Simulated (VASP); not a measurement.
# Hf: relaxation of the cell

Hf, P6_3/mmc (no. 194), 2 atoms in the cell. PBEsol; PAW potentials Hf_pv (PBE set).

The cell is changed on purpose: volume scaled by 0.95.

What the run is for: cell; Relaxation passes: 3.

## Input

INCAR.step1:
```
SYSTEM = Hf
ALGO = Normal ; EDIFF = 1E-7
EDIFFG = -0.002 ; ENCUT = 650
GGA = PS ; GGA_COMPAT = .FALSE.
IBRION = 2 ; ISIF = 3
ISMEAR = 2 ; KPAR = 2
LASPH = .TRUE. ; LCHARG = .FALSE.
LREAL = .FALSE. ; LWAVE = .FALSE.
NELM = 120 ; NELMIN = 4
NSW = 80 ; POTIM = 0.5
PREC = Accurate ; SIGMA = 0.05
```

INCAR.step4, as INCAR.step1 but for:
```
- EDIFFG = -0.002
- IBRION = 2
- ISIF = 3
- NELMIN = 4
- NSW = 80
- POTIM = 0.5
+ ISIF = 2
```

KPOINTS:
```
Automatic mesh
0
Gamma
  13 13 8
  0 0 0
```

POSCAR.step1:
```
Hf
1.0
    3.1425081750      0.0000000000      0.0000000000
   -1.5712540875      2.7214919112      0.0000000000
    0.0000000000      0.0000000000      4.9720580121
Hf
2
Direct
    0.6666666667      0.3333333333      0.7500000000
    0.3333333333      0.6666666667      0.2500000000
```

Commands (each step's output is kept before the next begins):
```
cat potpaw_PBE.64/Hf_pv/POTCAR > POTCAR
cp INCAR.step1 INCAR
cp POSCAR.step1 POSCAR
mpirun -np 2 vasp_std > vasp.out
cp CONTCAR POSCAR
mpirun -np 2 vasp_std > vasp.out
cp CONTCAR POSCAR
mpirun -np 2 vasp_std > vasp.out
cp CONTCAR POSCAR
cp INCAR.step4 INCAR
mpirun -np 2 vasp_std > vasp.out
```

## Result

- Volume (A^3): 43.078
- Pressure left (GPa): 0.00
- Ionic steps: 10
- SCF steps in all: 95

Ionic steps, the passes one after another, each with its plane waves set up anew:

| Step | Energy (eV) | Volume (A^3/atom) | Pressure (GPa) | SCF steps |
|---|---|---|---|---|
| 1 | -21.00599 | 21.2613 | 1.57 | 14 |
| 2 | -21.00426 | 21.9081 | -1.91 | 8 |
| 3 | -21.00873 | 21.5415 | -0.01 | 8 |
| 4 | -21.00873 | 21.5359 | 0.01 | 4 |
| 5 | -21.00874 | 21.5345 | 0.02 | 5 |
| 6 | -21.00874 | 21.5343 | 0.03 | 4 |
| 7 | -21.00874 | 21.5440 | -0.03 | 6 |
| 8 | -21.00874 | 21.5389 | -0.01 | 4 |
| 9 | -21.00881 | 21.5389 | 0.00 | 14 |
| 10 | -21.00881 | 21.5389 | 0.00 | 14 |

The volume after each pass is 21.5389, 21.5389, 21.5389 A^3/atom.

VASP 6.6.1 took 332 s on 2 cores (Intel Xeon Platinum 8259CL @ 2.50GHz (Skylake/Cascade Lake)), a shared host.
